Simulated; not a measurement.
# SrInCl₃ (C2) at 2 levels of theory

One geometry, relaxed with PBE; plane waves with PAW potentials, scalar-relativistic. No spin polarisation. Gaps are the least over mesh and band path; pressure is positive in compression.

```cif
data_structure
_symmetry_space_group_name_H-M 'P 1'
_symmetry_Int_Tables_number 1
_cell_length_a 7.5423
_cell_length_b 7.5423
_cell_length_c 7.5471
_cell_angle_alpha 113.887
_cell_angle_beta 113.887
_cell_angle_gamma 94.797
_cell_volume 342.83
loop_
_atom_site_label
_atom_site_type_symbol
_atom_site_fract_x
_atom_site_fract_y
_atom_site_fract_z
_atom_site_occupancy
Sr1 Sr 0.69744 0.79659 0.43852 1
Sr2 Sr 0.20341 0.30256 0.56147 1
In1 In 0.00019 0.59913 0.05781 1
In2 In 0.40087 0.99981 0.94219 1
Cl1 Cl 0.84130 0.97040 0.20854 1
Cl2 Cl 0.98575 0.60730 0.64646 1
Cl3 Cl 0.39270 0.01425 0.35354 1
Cl4 Cl 0.02960 0.15870 0.79146 1
Cl5 Cl 0.54961 0.45039 0.00000 1
Cl6 Cl 0.40065 0.59935 0.50000 1
```

| level | cutoff (eV) | k mesh | gap (eV) | pressure (GPa) |
| --- | --- | --- | --- | --- |
| PBE | 420 | 4×4×4 | 3.25 | 0.0 |

**Question.** What comes out on the same cell with PBEsol?

**Answer.**
| level | cutoff (eV) | k mesh | gap (eV) | pressure (GPa) |
| --- | --- | --- | --- | --- |
| PBEsol | 420 | 4×4×4 | 3.15 | -1.5 |

The cell was found from a structure generator's guess, not taken from experiment.

Wall time of the runs with 10 atoms in the input, where recorded: PBE cell relaxation, 25 s; PBEsol single point, 97 s; PBE single point, 98 s. They ran on 4 threads of Intel Xeon Platinum 8259CL (Skylake/Cascade Lake). The times give a sense of scale, and aren't a controlled comparison. The hosts were shared, so the times are rough. The program was a development build.
